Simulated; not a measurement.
# Si: a prediction, then the measurements

The calculation used DFT PBE, scalar-relativistic, plane waves, PAW.

Cutoff 420 eV; k points 8×8×8 on the computed 2-atom cell (Γ-centred); Gaussian smearing, width 0.02 eV; no spin polarisation.

Relaxed structure:

```cif
data_structure
_symmetry_space_group_name_H-M 'Fd-3m:1'
_symmetry_Int_Tables_number 227
_cell_length_a 5.4698
_cell_length_b 5.4698
_cell_length_c 5.4698
_cell_angle_alpha 90.000
_cell_angle_beta 90.000
_cell_angle_gamma 90.000
_cell_volume 163.65
loop_
_atom_site_label
_atom_site_type_symbol
_atom_site_symmetry_multiplicity
_atom_site_Wyckoff_symbol
_atom_site_fract_x
_atom_site_fract_y
_atom_site_fract_z
_atom_site_occupancy
Si1 Si 8 a 0.25000 0.25000 0.25000 1
```

- Space group: Fd-3m (No. 227)
- Volume per atom: 20.46 Å³
- Energy over the standard state (uncorrected): +0.001 eV/atom
- Kohn–Sham band gap: 0.61 eV
- Orbital (Löwdin) character of the top 1 eV of the valence band: Si 3p 96 %
- Orbital (Löwdin) character of the lowest 1 eV of the conduction band: Si 3p 58 %, Si 3s 27 %, unprojected 15 %
- Bader charge by site (e): Si (2 in the cell) 0.00

**Against measurements.**

A measured lattice constant a of Si is 5.43095 Å (300 K; a printed reference work (textbook)); the calculated 5.470 Å exceeds it by 0.7 %. The calculation is for 0 K without zero-point motion. Measured band gap of Si: 1.17 eV (indirect; 77 K; a printed reference work (textbook)). This calculation gives 0.61 eV (-0.56 eV). Kohn–Sham gaps of semilocal functionals fall short of measured ones as a rule.

The cell was reached from a generator's guess, though it ends in a space group that the Crystallography Open Database lists for this formula. Löwdin shares on free-atom orbitals overweight diffuse shells in the empty bands.

Wall-clock times with 2 atoms in the input, where recorded: PBE cell relaxation, 1.8 s; PBE single point, 29 s. They ran on one thread of Intel Xeon at 2.7 GHz. Launch command: `dft run input.yaml --threads 1 --pin off --max-ram 2560MiB --backend cpu --events-out ev --progress --plain --runs-dir out`. The times give a sense of scale, and aren't a controlled comparison. The hosts were shared with other jobs. The program was a development build.
